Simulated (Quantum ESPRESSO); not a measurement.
Input of a Quantum ESPRESSO 7.5 run:

File pw.in:

```
&CONTROL
  calculation = 'scf'
  prefix = 'pwscf'
  outdir = './tmp'
  pseudo_dir = './pseudo'
  tprnfor = .true.
  tstress = .true.
  disk_io = 'low'
/
&SYSTEM
  ibrav = 0
  nat = 7
  ntyp = 2
  ecutwfc = 45
  ecutrho = 360
  nbnd = 69
  input_dft = 'pz'
  occupations = 'smearing'
  smearing = 'mp'
  degauss = 0.01469973
  nspin = 2
  starting_magnetization(1) = 0.1875
  starting_magnetization(2) = 0
/
&ELECTRONS
  conv_thr = 1.4d-09
  electron_maxstep = 120
  mixing_beta = 0.3
/
ATOMIC_SPECIES
Fe    55.8450 fe_pbesol_v1.5.uspp.F.UPF
S     32.0600 s_pbesol_v1.4.uspp.F.UPF
CELL_PARAMETERS angstrom
   4.3606545000    0.0000000000    0.0000000000
   0.0000000000    4.3606545000    0.0000000000
   0.0000000000    0.0000000000    4.3606545000
ATOMIC_POSITIONS crystal
Fe     0.6989178100    0.0000000000    0.0000000000
Fe     0.3010821900    0.0000000000    0.0000000000
Fe     0.0000000000    0.0000000000    0.6989178100
Fe     0.0000000000    0.0000000000    0.3010821900
Fe     0.0000000000    0.3010821900    0.0000000000
Fe     0.0000000000    0.6989178100    0.0000000000
S      0.5000000000    0.5000000000    0.5000000000
K_POINTS automatic
6 6 6 0 0 0
HUBBARD {ortho-atomic}
U Fe-3d 1.0
```

Contents of pp_density.in:

```
&INPUTPP
  prefix = 'pwscf'
  outdir = './tmp'
  filplot = 'density.dat'
  plot_num = 0
/
&PLOT
  nfile = 1
  filepp(1) = 'density.dat'
  iflag = 3
  output_format = 6
  fileout = 'density.cube'
/
```

pp_potential.in

```
&INPUTPP
  prefix = 'pwscf'
  outdir = './tmp'
  filplot = 'potential.dat'
  plot_num = 11
/
&PLOT
  nfile = 1
  filepp(1) = 'potential.dat'
  iflag = 3
  output_format = 6
  fileout = 'potential.cube'
/
```

pp_spin.in

```
&INPUTPP
  prefix = 'pwscf'
  outdir = './tmp'
  filplot = 'spin.dat'
  plot_num = 6
/
&PLOT
  nfile = 1
  filepp(1) = 'spin.dat'
  iflag = 3
  output_format = 6
  fileout = 'spin.cube'
/
```

Potentials or basis: GBRV 1.5 PBEsol.

Command:

```sh
$ OMP_NUM_THREADS=1 pw.x -in pw.in > pw.out
$ OMP_NUM_THREADS=1 pp.x -in pp_density.in > pp_density.out
$ OMP_NUM_THREADS=1 pp.x -in pp_potential.in > pp_potential.out
$ OMP_NUM_THREADS=1 pp.x -in pp_spin.in > pp_spin.out
```

Task: Predict the net moment.

Result: 0.56 μB per cell.

Task: What does it give for the pressure?

Result: 126.6 GPa.

Task: What does it give for the absolute moment?

Result: 0.57 μB per cell.

Task: What does it give for the site moments?

Result: Fe +0.08; S +0.04 μB.

Eigenvalues of the final occupation matrices:
```csv
site,spin,trace,eigenvalues
Fe 1 3d,1,3.40,0.65 0.65 0.69 0.70 0.71
Fe 1 3d,2,3.31,0.64 0.65 0.65 0.68 0.70
Fe 2 3d,1,3.40,0.65 0.65 0.69 0.70 0.71
Fe 2 3d,2,3.31,0.64 0.65 0.65 0.68 0.70
Fe 3 3d,1,3.40,0.65 0.65 0.69 0.70 0.71
Fe 3 3d,2,3.31,0.64 0.65 0.65 0.68 0.70
Fe 4 3d,1,3.40,0.65 0.65 0.69 0.70 0.71
Fe 4 3d,2,3.31,0.64 0.65 0.65 0.68 0.70
Fe 5 3d,1,3.40,0.65 0.65 0.69 0.70 0.71
Fe 5 3d,2,3.31,0.64 0.65 0.65 0.68 0.70
Fe 6 3d,1,3.40,0.65 0.65 0.69 0.70 0.71
Fe 6 3d,2,3.31,0.64 0.65 0.65 0.68 0.70
```

Caveat: the potentials were made for another functional, which shifts forces and pressure; the pressure on the cell as given is tens of GPa. The state reached can hang on the start; a lower one may exist.

The LDA+U single point behind this (7 atoms in its input) took 5.7 min of wall time on one thread of Intel Xeon Platinum 8488C (Sapphire Rapids). The host was shared with other jobs, which can slow a run.
